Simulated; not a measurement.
Input

```yaml
crystal:
  lattice:
    - [3.3364766942, 0.0, 0.0]
    - [0.0, 3.3364766942, 0.0]
    - [0.0, 0.0, 3.3364766942]
  atoms:
    - { symbol: Tl, position: [0.0, 0.0, 0.0] }
hamiltonian:
  xc: rpbe
  pseudopotentials:
    kind: paw
    paw:
      Tl: "pseudopotentials/Tl.paw"
basis:
  ecutwfc: 420
  fft_grid_basis: typed
kpoints:
  mp_grid: { grid: [15, 15, 15], shift: [0, 0, 0] }
magnetization:
  spin_polarized: false
scf:
  occupations: { method: fermi_dirac, width: 0.1 }
output:
  write_density: true
  write_potential: true
  elf: true
  volumetric_format: npy
```

and its output:

```
Engine: dft, aarch64-unknown-linux-gnu
Pseudopotentials: kind: paw
Pseudopotential: Tl, paw, valence charge 13, recommended cutoff 420 eV (normal) 
Functional definition: RPBE
  parameter kappa = 0.804
  parameter beta = 0.06672455060314922
  exchange = rpbe_x(kappa = kappa, mu = beta*pi^2/3)
  correlation = pbe_c(beta = beta)
Crystal: 1 atoms, lattice volume = 37.142 Å³
Basis set: ecut = 420 eV, 739 PW (Γ)
Bands: 11, of which v1, the nominal top of the filled ones, is band 7 counted from 1 (6 counted from 0)
Symmetry: 48 space group operations
Space group: Pm-3m (ITA 221), of the structure as read, at distance tolerance 3.3e-5 Å
k-points: 120 of 3375
Non-local potential: Tl, projectors of the file, l = 0: 2, l = 1: 2, l = 2: 2, l = 3: 1
PAW form: soft (Blöchl's): semilocal exchange-correlation on the pseudo side does not see the compensation charge
PAW frozen core: Tl, regenerated for the run's functional, and the local potential with it (the file was generated under x = pbe(κ = 0.804, μ = 0.2195149727645171), c = pbe(β = 0.06672455060314922))
PAW one-centre angular grid: Tl, 590 points (default); XC on 64 Gauss nodes
Initial density: superposition of atomic densities (neutral atoms: chi_scale 0, normalization atom), corrected by the library's trained network
Initial wavefunctions: pseudopotential atomic-orbital guess
Functional: x = rpbe, c = pbe(β = 0.06672455060314922)
SCF iter   1: F=—  HF=-11458.995247 eV  |F-HF|=—  |Δ(HF+E_count)|=         —  Δρ=1.19e-3  dr2=4.91e-4  ethr=1.77e-3  ⟨swp⟩=5.4  Hψ=8249  notcnv=0
SCF iter   2: F=—  HF=-11458.994528 eV  |F-HF|=—  |Δ(HF+E_count)|=   7.19e-4  Δρ=5.65e-4  dr2=8.46e-5  ethr=3.78e-6  ⟨swp⟩=2.1  Hψ=2983  notcnv=0
SCF iter   3: F=—  HF=-11458.994523 eV  |F-HF|=—  |Δ(HF+E_count)|=   5.56e-6  Δρ=5.66e-5  dr2=1.41e-6  ethr=6.51e-7  ⟨swp⟩=2.0  Hψ=2078  notcnv=0
SCF iter   4: F=—  HF=-11458.994524 eV  |F-HF|=—  |Δ(HF+E_count)|=   1.75e-6  Δρ=2.97e-5  dr2=1.64e-7  ethr=1.09e-8  ⟨swp⟩=2.1  Hψ=2076  notcnv=0
iter 5 did not close the SCF: its close was put off for the readings that it lacked (scf_convergence_deferred on its scf_iter line)
SCF iter   5: F=-11458.994525 eV  HF=-11458.994525 eV  |F-HF|=1.72e-8  |Δ(HF+E_count)|=   5.21e-7  Δρ=3.12e-6  dr2=2.72e-9  ethr=1.26e-9  ⟨swp⟩=2.9  Hψ=2113  notcnv=0
SCF iter   6: F=-11458.994525 eV  HF=-11458.994525 eV  |F-HF|=1.49e-10  |Δ(HF+E_count)|=   2.11e-8  Δρ=2.88e-7  dr2=2.97e-11  ethr=2.10e-11  ⟨swp⟩=1.3  Hψ=4018  notcnv=0
SCF 1 converged in 6 iterations: F = -11458.994525 eV  dr2 = 2.97e-11
SCF converged after 6 iterations
Free energy (F): -11458.994525 eV
Harris-Foulkes:  -11458.994525 eV  (|F-HF|=1.49e-10)
Internal energy: -11458.971579 eV  (E = F + TS)
E sigma→0 (E₀):  -11458.983052 eV
Entropy (-TS):   -0.022946 eV (-22.946 meV/atom)
Fermi energy:    7.439089 eV
--- Per-component energies (eV) ---
  E_band       = -32.463355
  E_kinetic    = 332.827488
  E_local      = -1060.489334  (includes V_loc(G=0)·N_el)
  E_nonlocal   = 316.750067
  E_hartree    = 395.907739
  E_xc         = -230.565442
  E_vxc        = -140.971824  (∫ρ·V_xc dr)
  E_paw        = -10178.775331  (= ΣΔE_a)
  E_vpaw       = -272.395206  (= ΣTr[D̂ρ^β])
  E_aug_tail   = 0.000034  (compensation charges beyond the density's cutoff)
  E_ewald      = -1034.725818
  E_core_change = 0.099018  (= ΣΔE_core)
  E_smearing   = -0.022946  (= −TS)
  E_closure    = 0.000000  (closes the sum)
  Σ components = -11458.994525   (vs F -11458.994525, Δ=0.00e0)
--- Band table (eV; the first three rows and the last of 120) ---
  k-point 0: bands = ["-4.6764", "-4.6764", "-3.9693", "-3.9693", "-3.9693", "-1.4939", "13.4927", "13.4927", "13.4927", "15.8462", "17.6126"]
  k-point 1: bands = ["-4.6744", "-4.6548", "-3.9781", "-3.9781", "-3.9686", "-1.4335", "12.6503", "13.5651", "13.5651", "16.2105", "17.6399"]
  k-point 2: bands = ["-4.6690", "-4.5951", "-4.0029", "-4.0029", "-3.9665", "-1.2512", "11.1566", "13.7773", "13.7773", "16.5393", "17.7218"]
  k-point 119: bands = ["-4.4154", "-4.4142", "-4.4142", "-3.7476", "-3.7476", "5.4760", "9.1764", "9.1764", "9.2613", "13.9797", "14.7405"]
```

The run behind this took 1.4 s on 2 threads (processor not recorded). The program was a development build.
